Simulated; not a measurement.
Theory: DFT PBE, scalar-relativistic, plane waves, PAW. Cutoff 420 eV, Γ-centred meshes of about 0.25 Å⁻¹ or finer for metals and 0.3 Å⁻¹ for insulators (2π included), Gaussian smearing. Collinear spin where magnetic atoms keep a moment.

All energies are static (0 K, no zero-point motion).

Two forms of GdN3F2 were relaxed alike.

1. (opposed, unequal moments up to 6.7 μB)

```
CELL_PARAMETERS angstrom
3.49916 0.00000 0.00000
0.00000 3.89104 0.00000
0.00000 0.00000 8.45326
ATOMIC_POSITIONS crystal
Gd 0.00000 0.50000 0.15038
N 0.00000 0.00000 0.58863
N 0.00000 0.00000 0.45819
N 0.00000 0.50000 0.88755
F 0.50000 0.00000 0.10617
F 0.50000 0.50000 0.30908
```

2. (ferromagnetic moments up to 6.8 μB)

```
CELL_PARAMETERS angstrom
1.91345 1.10473 5.22789
-1.91345 1.10473 5.22789
0.00000 -2.20946 5.22789
ATOMIC_POSITIONS crystal
Gd 0.00000 0.00000 0.00000
N 0.00000 0.50000 0.00000
N 0.50000 0.00000 0.00000
N 0.00000 0.00000 0.50000
F 0.63279 0.63279 0.63279
F 0.36721 0.36721 0.36721
```

Question: Which is lower in energy, and by how much?

Answer: Cell 1 is lower, by 0.76 eV/atom. Cell 1 has space group Pmm2 (No. 25), 19.2 Å³/atom and a gap of 0.11 eV on its mesh; cell 2 has space group R-3m (No. 166), 11.1 Å³/atom and no gap. Counting F or N atoms around Gd (for each partner element, those within 1.25 times its shortest distance or 1.15 times the sum of covalent radii, where it is the nearest in units of that sum or under 1.3; a plus sign parts groups by distance over the sum of covalent radii), cell 1 has Gd 3+4 and cell 2 has Gd 6+6. Cell 1 holds N–N pairs as short as in free N₂ molecules (shortest 1.10 Å); in cell 2 the shortest N–N distance is 1.91 Å. Their magnetic states differ too, which can make part of the margin. In cell 1, Gd is surrounded by 2 F at 2.20 Å, 1 N at 2.22 Å and 4 F at 2.64 Å; N on its first site has 1 N at 1.10 Å; F on its first site is surrounded by 2 F at 2.59 Å and 4 Gd at 2.64 Å; 3 more sites not described. In cell 2, Gd is surrounded by 6 F at 2.27 Å and 6 N at 2.84 Å; N is surrounded by 4 N at 1.91 Å, 4 F at 2.83 Å and 2 Gd at 2.84 Å; F is surrounded by 3 Gd at 2.27 Å, 3 F at 2.45 Å and 6 N at 2.83 Å. Both come from trial cells of a structure search.

No dispersion correction is applied, so the spacing and binding between layers, chains or molecules are poorly described (Pmm2), and this can change margins and order among such cells. Kohn–Sham gaps at this level usually fall short of measured ones. The 4f shell of Gd is treated without a Hubbard U, which places its levels poorly. Another magnetic order may lie lower. Small gaps are read on the mesh alone, and bands can cross between its points. Cells relaxed within their symmetry can be saddle points.

Of two of the runs behind this (PBE cell relaxation; inputs of 6 atoms), the shorter needed 6.2 min of wall time and the longer 29 min, on one thread of Intel Xeon at 2.7 GHz. Launch command: `dft run input.yaml --threads 1 --pin off --max-ram 2560MiB --backend cpu --events-out ev --progress --plain --runs-dir out`. The hosts were shared, and the program was a development build.
